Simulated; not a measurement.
## Al₅Co₂Ni₃ (P4/mmm)

The calculation used an electronic-structure code, DFT PBE, scalar-relativistic, plane waves, PAW.

Plane waves to 420 eV, a k mesh through Γ of 14×14×4 on the computed 10-atom cell and Gaussian smearing (0.10 eV); collinear spin from starting moments 0.0 0.0 0.0 0.0 0.0 0.4 0.4 0.0 0.0 0.0 μB.

The structure is relaxed at this level of theory with its symmetry kept, and needn't be the ground state of this composition.

```
Al Co Ni
1.0
     2.87218    0.00000    0.00000
     0.00000    2.87218    0.00000
     0.00000    0.00000   14.46243
Al Co Ni
5 2 3
Direct
  0.00000 0.00000 0.00000
  0.00000 0.00000 0.20281
  0.00000 0.00000 0.39889
  0.00000 0.00000 0.60111
  0.00000 0.00000 0.79719
  0.50000 0.50000 0.30185
  0.50000 0.50000 0.69815
  0.50000 0.50000 0.10144
  0.50000 0.50000 0.50000
  0.50000 0.50000 0.89856
```

Formation energy from the elements' standard states (uncorrected)?

-0.619 eV/atom.

Kohn–Sham band gap?

none (metal).

Density of states at the Fermi level?

5.0 states/eV per cell.

Orbital (Löwdin) character within 0.5 eV of the Fermi level?

Ni 3d 34 %, Co 3d 34 %, Al 3p 22 %.

Bader charge by site (e)?

Al (1 in the cell) 1.66, Al (2 in the cell) 1.74, Al (2 in the cell) 1.76, Co (2 in the cell) -1.88, Ni (2 in the cell) -1.64, Ni (1 in the cell) -1.61.

Total moment?

0.62 μB per cell.

Moment by site (μB)?

Co6 0.34, Co7 0.34, Ni9 0.05.

Only this magnetic start was tried.

The cell was found from a structure generator's guess, not taken from experiment. Löwdin shares on free-atom orbitals overweight diffuse shells.

Time and hardware: of two of the runs behind this (inputs of 10 atoms), the shorter took 1.7 min of wall time and the longer 3.7 min, on 4 threads of Arm Neoverse V1. Of these: PBE cell relaxation, 3.7 min. Launch command: `dft run input.yaml --threads 4 --pin off --max-ram 8192MiB --backend cpu --events-out ev --progress --plain --runs-dir out`. The hosts were shared, and the program was a development build.
